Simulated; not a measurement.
Level of theory: DFT PBE, scalar-relativistic, plane waves, PAW. The screen uses 420 eV, coarse Γ-centred meshes (up to 0.6 Å⁻¹ on the start cell), Gaussian smearing of 0.2 eV, tolerances of 0.08 eV/Å and 0.8 GPa and 16 steps at most, with the symmetry of each start kept. No spin polarisation. Energies are free energies per atom, good to about 0.1 eV/atom between metallic cells, end volumes are rough, and groups of ends are read at 0.1 Å.

Two unrelaxed guesses for Hf2Br:

A.

```yaml
crystal:
  lattice:
    - [3.55729, -3.55811, 0.00000]
    - [3.55729, 3.55811, 0.00000]
    - [-3.46198, 0.00000, 6.30556]
  atoms:
    - { symbol: Hf, position: [0.33122, 0.08876, 0.66715] }
    - { symbol: Hf, position: [0.66878, 0.91124, 0.33285] }
    - { symbol: Hf, position: [0.91124, 0.66878, 0.83285] }
    - { symbol: Hf, position: [0.08876, 0.33122, 0.16715] }
    - { symbol: Br, position: [0.13411, 0.86589, 0.25000] }
    - { symbol: Br, position: [0.86589, 0.13411, 0.75000] }
```

B.

```yaml
crystal:
  lattice:
    - [-2.29738, 2.29738, 7.95996]
    - [2.29738, -2.29738, 7.95996]
    - [2.29738, 2.29738, -7.95996]
  atoms:
    - { symbol: Hf, position: [0.00000, 0.50000, 0.50000] }
    - { symbol: Hf, position: [0.50000, 0.00000, 0.50000] }
    - { symbol: Hf, position: [0.32079, 0.32079, 0.00000] }
    - { symbol: Hf, position: [0.67921, 0.67921, 0.00000] }
    - { symbol: Br, position: [0.13426, 0.13426, 0.00000] }
    - { symbol: Br, position: [0.86574, 0.86574, 0.00000] }
```

Task: Which is lower as given, and which after relaxing?

Result: As given, B is lower by 0.36 eV/atom. Relaxed, A is lower by 0.37 eV/atom, so the order turns round. A goes from C2/c at 26.6 Å³/atom to C2/c at 22.0 Å³/atom and gains 1.09 eV/atom. B goes from I4/mmm at 28.0 Å³/atom to I4/mmm at 21.2 Å³/atom and gains 0.36 eV/atom. The closest pair in A goes from Hf–Br at 2.54 Å to Hf–Br at 2.71 Å. The closest pair in B goes from Hf–Br at 2.97 Å to Hf–Br at 2.78 Å. At the end: counting Br atoms around Hf (those within 1.25 times the shortest such distance or 1.15 times the sum of covalent radii; a slash parts the counts of unlike sites), A has Hf 3 and B has Hf 4/5. The lowest end among all the guesses of this search lies 0.50 eV/atom under the better of the two.

These runs have no spin–orbit coupling, which can matter for Hf.

Cost: of two of the runs behind this (PBE cell relaxation; inputs of 6 atoms), the shorter took 2.8 min of wall time and the longer 9.5 min, on one thread of Intel Xeon at 2.5 GHz (Skylake/Cascade Lake). Launch command: `dft run input.yaml --threads 1 --pin off --max-ram 2560MiB --backend cpu --events-out ev --progress --plain --runs-dir out`. The hosts were shared, so the times are rough. The program was a development build.
